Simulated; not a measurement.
**perovskite-structured BaCeO3**

Computed with an electronic-structure code (plane waves, PAW, 420 eV cutoff): HSE06, scalar-relativistic, no spin polarisation, Γ-centred 4×4×4 mesh, 0.05 eV Gaussian smearing; PAW files: the program's generated set soft_2.

```
Ba Ce O
1.0
     4.42413    0.00000    0.00000
     0.00000    4.42413    0.00000
     0.00000    0.00000    4.42413
Ba Ce O
1 1 3
Direct
  0.00000 0.00000 0.00000
  0.50000 0.50000 0.50000
  0.00000 0.50000 0.50000
  0.50000 0.50000 0.00000
  0.50000 0.00000 0.50000
```

The compound is reported in the structure type of the start. The ideal cubic cell shuts out tilts of the octahedra, which such structures often take.

The cell above was scaled in volume, its shape and atoms being fixed by the lattice's symmetry. Energies are counted from the cell above.

The volume is at zero pressure for this level.

```tsv
V (Å³/atom)	ΔE (meV/atom)	P from the stress (GPa)
16.626	11.98	5.71
16.972	2.91	2.71
17.319	0.00	0.00
17.665	2.65	-2.45
18.011	10.49	-4.65
```

Task: Do the energies and the pressures agree? Compare −ΔE/ΔV between neighbouring points (1 meV/Å³ = 0.1602 GPa) with the mean of their pressures.

Result: 
```csv
interval (Å³/atom),−ΔE/ΔV (GPa),mean P (GPa)
16.63 to 16.97,4.2,4.2
16.97 to 17.32,1.3,1.4
17.32 to 17.66,-1.2,-1.2
17.66 to 18.01,-3.6,-3.5
```
They differ by 0.08 GPa at most.

Task: What do the two routes give for V0, B0 and B0′?

Result: A third-order Birch–Murnaghan fit of the energies: V0 = 17.32 Å³/atom, B0 = 130 GPa, B0′ = 3.3. A polynomial of P in ln V, with B = −dP/d ln V at P = 0: V0 = 17.32 Å³/atom, B0 = 129 GPa, B0′ = 4.2. B0′ isn't converged to its last digit.

B0·V0 = 129.7 GPa × 17.32 Å³ = 14.02 eV/atom sets the scale: near the minimum ΔE ≈ ½ B0 V0 x², with x = V/V0 − 1, and a pressure of 1.3 GPa squeezes the volume by about 1 %. At the ends of the curve: x = −4.0 % predicts 11.3 meV/atom and the run gives 12.0; x = +4.0 % predicts 11.1 meV/atom and the run gives 10.5. The curve is steeper than the parabola on the compressed side and flatter on the expanded side: the bulk modulus rises with pressure.

No spin–orbit coupling, a notable omission for heavy elements. Pressures of hybrids are less tightly converged.

The energies and stresses describe the same equation of state, with a minimum at 17.32 Å³/atom and a bulk modulus near 130 GPa. Pressure changes more steeply with volume at each step towards compression, because short-range repulsion between the closed shells of the ions grows faster than the electrostatic attraction.

In this cell every Ce–O–Ce link is straight, so a smaller volume must shorten the Ce–O bonds directly. The stiffness therefore probably reflects mainly the framework of Ce(IV) and oxide ions, with the large, more weakly bound Ba ion contributing less.

BaCeO3 is known to be orthorhombic at room temperature, since Ba is somewhat small for the cavity that the large Ce(IV) ion opens up. Bending the Ce–O–Ce links would let the framework shrink at less cost in bond length, so the modulus found here is probably higher than that of the room-temperature phase. The minimum shows equilibrium against uniform scaling only, not that the cubic form is the ground state.

Timing: 5 of the runs behind this (HSE06 single point; inputs of 5 atoms) took 19 s to 2.2 min of wall time each (median 21 s), on 4 threads of Arm Neoverse V2. Launch command: `dft run input.yaml --threads 4 --pin off --max-ram 8192MiB --backend cpu --events-out ev --progress --plain --runs-dir out`. The hosts were shared with other jobs. The program was a development build.
